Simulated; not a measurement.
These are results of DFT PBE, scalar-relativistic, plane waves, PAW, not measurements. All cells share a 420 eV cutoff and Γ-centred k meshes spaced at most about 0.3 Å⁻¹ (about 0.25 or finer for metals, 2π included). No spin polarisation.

Temperature and zero-point effects are left out.

Question: Order these relaxed structures of Si2NF2 by energy, lowest first, with the energy over the lowest of them.
1.

```cif
data_structure
_symmetry_space_group_name_H-M 'P-3m1'
_symmetry_Int_Tables_number 164
_cell_length_a 3.2100
_cell_length_b 3.2100
_cell_length_c 7.8992
_cell_angle_alpha 90.000
_cell_angle_beta 90.000
_cell_angle_gamma 120.000
_cell_volume 70.49
loop_
_atom_site_label
_atom_site_type_symbol
_atom_site_symmetry_multiplicity
_atom_site_Wyckoff_symbol
_atom_site_fract_x
_atom_site_fract_y
_atom_site_fract_z
_atom_site_occupancy
Si1 Si 2 d 0.66667 0.33333 0.84757 1
N1 N 1 a 0.00000 0.00000 0.00000 1
F1 F 2 d 0.66667 0.33333 0.28991 1
```

2.

```cif
data_structure
_symmetry_space_group_name_H-M 'I4/mmm'
_symmetry_Int_Tables_number 139
_cell_length_a 3.2106
_cell_length_b 3.2106
_cell_length_c 10.7795
_cell_angle_alpha 90.000
_cell_angle_beta 90.000
_cell_angle_gamma 90.000
_cell_volume 111.12
loop_
_atom_site_label
_atom_site_type_symbol
_atom_site_symmetry_multiplicity
_atom_site_Wyckoff_symbol
_atom_site_fract_x
_atom_site_fract_y
_atom_site_fract_z
_atom_site_occupancy
Si1 Si 4 e 0.50000 0.50000 0.10932 1
N1 N 2 a 0.00000 0.00000 0.00000 1
F1 F 4 d 0.50000 0.00000 0.25000 1
```

Answer: 1 (0 meV/atom), 2 (503 meV/atom). Forms: cell 1 P-3m1; cell 2 I4/mmm. Cell 2 holds Si–Si pairs (shortest 2.36 Å); in cell 1 the shortest Si–Si distance is 3.04 Å. Both come from invented guesses.

No dispersion correction is applied, so the spacing and binding between layers, chains or molecules are poorly described (P-3m1), and this can change margins and order among such cells. In P-3m1, I4/mmm an odd number of electrons in the primitive cell allows no gap without spin; a larger cell or a magnetic state could open one. A magnetic state wasn't ruled out in cells without spin, among them P-3m1, I4/mmm. Cells relaxed within their symmetry can be saddle points. Some candidate types were left out of the draw beforehand, so a known form may be missing.
